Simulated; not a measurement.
Forms of Si₂Sb₂Se: one energy to predict

These are results of DFT PBE, scalar-relativistic, plane waves, PAW, not measurements. All cells share a 420 eV cutoff and Γ-centred k meshes spaced at most about 0.3 Å⁻¹ (about 0.25 or finer for metals, 2π included). No spin polarisation.

All energies are static (0 K, no zero-point motion). Rows are sorted by volume; energies count from the lowest form computed. Coordination counts Sb or Si atoms around Se (for each partner element, those within 1.25 times its shortest distance or 1.15 times the sum of covalent radii, where it is the nearest in units of that sum or under 1.3; the shortest distance is added where it exceeds 1.18 times the sum of covalent radii).

```
row    form    source  atoms     coordination  V (Å³/atom)  gap on mesh (eV)  ΔE (meV/atom)
  1  I4/mmm  invented      5  Se 8 from 3.1 Å         22.1                 0             69
  2  I4/mmm  invented      5  Se 8 from 3.4 Å         22.6                 0              ?
  3   P-3m1  invented      5             Se 6         22.7                 0              0
  4  P6/mmm  invented      5  Se 6 from 2.9 Å         24.1                 0            109
  5  P6/mmm  invented      5             Se 6         25.6                 0            345
  6  P6/mmm  invented      5             Se 2         29.0                 0            255
  7  P4/mmm  invented      5             Se 2         29.2                 0            345
```

The cell of row 2:

```cif
data_structure
_symmetry_space_group_name_H-M 'I4/mmm'
_symmetry_Int_Tables_number 139
_cell_length_a 5.0425
_cell_length_b 5.0425
_cell_length_c 8.9003
_cell_angle_alpha 90.000
_cell_angle_beta 90.000
_cell_angle_gamma 90.000
_cell_volume 226.30
loop_
_atom_site_label
_atom_site_type_symbol
_atom_site_symmetry_multiplicity
_atom_site_Wyckoff_symbol
_atom_site_fract_x
_atom_site_fract_y
_atom_site_fract_z
_atom_site_occupancy
Si1 Si 4 e 0.00000 0.00000 0.36736 1
Sb1 Sb 4 d 0.00000 0.50000 0.25000 1
Se1 Se 2 a 0.00000 0.00000 0.00000 1
```

Task: How far above the lowest form does the open row lie?

Result: 42 meV/atom, which puts it above row 3 and below row 1. The shortest distance is 2.36 Å (Si–Si) in row 2 and 2.49 Å (Si–Si) in the lowest form (row 3). Row 2 holds Si–Si pairs (shortest 2.36 Å); the lowest form (row 3) holds Si–Si nets (shortest 2.49 Å).

An observed structure of this formula, if there is one, may be missing.

For metals, differences of a few meV/atom aren't resolved. Spin–orbit coupling, which can matter for Sb, is left out. The zero gap of I4/mmm at 22.1 Å³/atom, P6/mmm at 29.0 Å³/atom, P4/mmm may come from the functional, which often closes small gaps. Even the lowest of the cells shown lies +0.22 eV/atom against the elements. Cells relaxed within their symmetry can be saddle points. Some structure types and database cells were kept out of the candidates from the start, so a known form may be missing.
